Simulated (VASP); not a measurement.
## Y (an interface model): relaxation of cell and atoms with LDA

The system is Y (an interface model).

```
CELL_PARAMETERS angstrom
3.53356 0.00000 0.00000
-1.76678 3.06015 0.00000
0.00000 0.00000 22.06509
ATOMIC_POSITIONS crystal
Y 0.00000 0.00000 0.00000
Y 0.33333 0.66667 0.12500
Y 0.00000 0.00000 0.25000
Y 0.33333 0.66667 0.37500
Y 0.66667 0.33333 0.50000
Y 0.33333 0.66667 0.62500
Y 0.66667 0.33333 0.75000
Y 0.33333 0.66667 0.87500
```

The cell was built by a generator and needn't be a form met in nature.

- Program: VASP 6.6.1
- Task: relaxation of cell and atoms
- Functional: LDA
- Potentials or basis: VASP PAW LDA potentials, release 64 (Y_sv)
- Cutoff: 520 eV
- k mesh: 15 × 15 × 4
- Occupations: methfessel-paxton, width 0.1 eV
- Spin: no spin polarisation
- Dipole correction: no
- Further INCAR settings: ALGO = Fast; EDIFF = 1e-07; IBRION = 2; EDIFFG = -0.01; NSW = 90; ISIF = 3

| Property | Result |
| --- | --- |
| Relaxed volume | 29.90 Å³/atom |
| Relaxed cell | a = 3.534 Å, b = 3.534 Å, c = 22.122 Å, α = 90.00°, β = 90.00°, γ = 120.00° |
| Space group after relaxing (to 0.05 Å) | P6_3/mmc (No. 194) |
| Energy gained by relaxing | 0.1 meV/atom |
| Ionic steps | 2 |
| Pressure after relaxing | -0.5 GPa |
| Largest force after relaxing | 0.004 eV/Å |
| Band gap on the k mesh | none (metal or under the smearing width) |

Forces in eV/Å, atoms in the order of the input:
```
Y    0.000  0.000  0.004
Y    0.000  0.000  0.000
Y    0.000  0.000 -0.004
Y    0.000  0.000  0.000
Y    0.000  0.000  0.004
Y    0.000  0.000  0.000
Y    0.000  0.000 -0.004
Y    0.000  0.000  0.000
```

Stress tensor (GPa, compression positive):
```
-0.79  0.00  0.00
 0.00 -0.79  0.00
 0.00  0.00  0.04
```

Step by step:
| step | energy change (eV) | largest force (eV/Å) | pressure (GPa) | volume (Å³) |
| --- | --- | --- | --- | --- |
| 1 | 0.0000 | 0.0051 | -0.38 | 238.59 |
| 2 | -0.0007 | 0.0040 | -0.51 | 239.21 |

Final structure:
```
Y
1.0
     3.53356    0.00000    0.00000
    -1.76678    3.06015    0.00000
     0.00000    0.00000   22.12231
Y
8
Direct
  0.00000 0.00000 0.00001
  0.33333 0.66667 0.12500
  0.00000 0.00000 0.24999
  0.33333 0.66667 0.37500
  0.66667 0.33333 0.50001
  0.33333 0.66667 0.62500
  0.66667 0.33333 0.74999
  0.33333 0.66667 0.87500
```

Levels at points of the mesh, in eV from the Fermi level:
| k point | band 40 | band 41 | band 42 | band 43 | band 44 | band 45 | band 46 | band 47 | band 48 | band 49 |
| --- | --- | --- | --- | --- | --- | --- | --- | --- | --- | --- |
| (0.00, 0.00, 0.00) | -2.04 | 0.86 | 0.88 | 0.93 | 0.97 | 1.28 | 1.55 | 1.55 | 1.58 | 1.58 |
| (0.00, 0.00, 0.50) | -2.08 | 0.78 | 0.78 | 1.14 | 1.14 | 1.30 | 1.30 | 1.60 | 1.60 | 1.60 |

Run time: 44 min on 2 MPI ranks on Intel(R) Xeon(R) Platinum 8259CL CPU @ 2.50GHz (Skylake/Cascade Lake) (shared host), peak memory 0.78 GiB a rank.
